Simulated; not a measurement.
The calculation used an electronic-structure code, DFT PBE, scalar-relativistic, plane waves, PAW. Settings: cutoff 420 eV, Γ-centred meshes spaced at most about 0.3 Å⁻¹, and about 0.25 Å⁻¹ or finer for metals (2π included), Gaussian smearing. No spin polarisation.

These are static total energies at zero pressure.

Task: Order these relaxed structures of Ti₃Ge₄ by energy, lowest first, with the energy over the lowest of them.
A.

```xyz
7
Lattice="5.3674 0.0000 0.0000 -2.6837 4.6483 0.0000 0.0000 0.0000 4.7291" Properties=species:S:1:pos:R:3 pbc="T T T"
Ti    2.6837    0.0000    0.0000
Ti   -1.3418    2.3241    0.0000
Ti    1.3418    2.3241    0.0000
Ge    0.0000    0.0000    1.1713
Ge    0.0000    0.0000    3.5578
Ge    0.0000    3.0989    2.3645
Ge    2.6837    1.5494    2.3645
```

B.

```xyz
7
Lattice="2.9853 0.0000 0.0000 -1.4927 2.5854 0.0000 0.0000 0.0000 15.0843" Properties=species:S:1:pos:R:3 pbc="T T T"
Ti    0.0000    0.0000    3.2790
Ti    0.0000    0.0000   11.8053
Ti    0.0000    0.0000    7.5421
Ge    0.0000    1.7236    5.4168
Ge    1.4927    0.8618    9.6674
Ge    1.4927    0.8618   13.9235
Ge    0.0000    1.7236    1.1608
```

C.

```xyz
7
Lattice="7.4424 -1.8234 0.0000 7.4424 1.8234 0.0000 -1.4966 0.0000 4.6487" Properties=species:S:1:pos:R:3 pbc="T T T"
Ti   10.3582    0.0000    3.4957
Ti    3.0299    0.0000    1.1530
Ti    0.0000    0.0000    0.0000
Ge    0.8527    0.0000    3.2599
Ge    8.6000    0.0000    1.4400
Ge   12.5355    0.0000    1.3888
Ge    4.7881    0.0000    3.2087
```

D.

```xyz
7
Lattice="-1.7086 1.7086 9.7551 1.7086 -1.7086 9.7551 1.7086 1.7086 -9.7551" Properties=species:S:1:pos:R:3 pbc="T T T"
Ti    0.0000    0.0000    2.7421
Ti    0.0000    0.0000   16.7681
Ti    0.0000    0.0000    0.0000
Ge    0.0000    0.0000   13.9030
Ge    0.0000    0.0000    5.6072
Ge    0.0000    0.0000   11.1474
Ge    0.0000    0.0000    8.3628
```

Result: D (0 meV/atom), B (26 meV/atom), C (39 meV/atom), A (72 meV/atom). Forms: D I4/mmm; B P-3m1; C C2/m; A P6/mmm. Counting Ge atoms around Ti (those within 1.25 times the shortest such distance or 1.15 times the sum of covalent radii, 1.27 where that leaves under three; a plus sign parts nearer from farther groups; a slash parts the counts of unlike sites): D has Ti 8/9; B has Ti 6; C has Ti 6/6+1; A has Ti 8. C holds Ge–Ge chains (shortest 2.59 Å); A holds Ge–Ge chains (shortest 2.34 Å) (bonds between like non-metal atoms; other contacts aren't counted). All come from invented guesses.

The k mesh leaves some 4 meV/atom of noise in the energy of each metallic cell. Cells relaxed within their symmetry can be saddle points. Some structure types and database cells were kept out of the candidates from the start, so a known form may be missing.
